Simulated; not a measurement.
# Ba (bcc type): a single-point run

The task is a single-point run on Ba (bcc type).

Computed with an electronic-structure code (DFT, PBEsol, PAW with the program's default frozen-core files, scalar-relativistic, unless a step's input says otherwise).

## 1. The structure to begin with

It takes space group Im-3m (No. 229, cubic). Conventional cell: a = 4.709 Å, b = 4.709 Å, c = 4.709 Å, α = 90.00°, β = 90.00°, γ = 90.00°. Around Ba (site symmetry m-3m) lie 8 Ba at 4.08 Å.

As a file:

```xyz
1
Lattice="-2.3545 2.3545 2.3545 2.3545 -2.3545 2.3545 2.3545 2.3545 -2.3545" Properties=species:S:1:pos:R:3 pbc="T T T"
Ba    0.0000    0.0000    0.0000
```

## 2. Input and run

Contents of input.yaml:

```yaml
crystal:
  lattice:
    - [-2.3545483062, 2.3545483062, 2.3545483062]
    - [2.3545483062, -2.3545483062, 2.3545483062]
    - [2.3545483062, 2.3545483062, -2.3545483062]
  atoms:
    - { symbol: Ba, position: [0.0, 0.0, 0.0] }
kpoints:
  mp_grid: { grid: [11, 11, 11] }
scf:
  occupations: { method: fixed }
  max_iter: 75
hamiltonian:
  xc: pbesol
  pseudopotentials: { kind: paw }
output:
  forces: true
  stress: true
  eigenvalues: true
  populations: true
```

Started as:

```console
$ dft run input.yaml --threads 1 --pin off --max-ram 2048MiB --backend cpu --events-out ev --progress --plain --runs-dir out
```

**Question.** How will this run end, and is anything wrong with its input?

This run ends as converged, with warnings (band overlap at count, metallic iterate, unresolved pair at count). Its log warns: «a fill by count may have filled part of one level: at k-index 54 the highest filled band, 6.615183 eV, and the lowest empty band, 6.615183 eV, stand 8.882e-16 eV apart ...»

In the input, scf.occupations.method is fixed; scf.occupations.width is missing. What could go wrong: fixed occupations where they can't hold. The run converged, but that does not make its result sound.

Run again and compare: set scf.occupations.method to fermi_dirac and scf.occupations.width to 0.08.

Run times: of two timed runs behind this, the shorter needed 2.5 s of wall time and the longer 2.6 s, on one thread of Arm Neoverse V1. The hosts were shared, and the program was a development build.
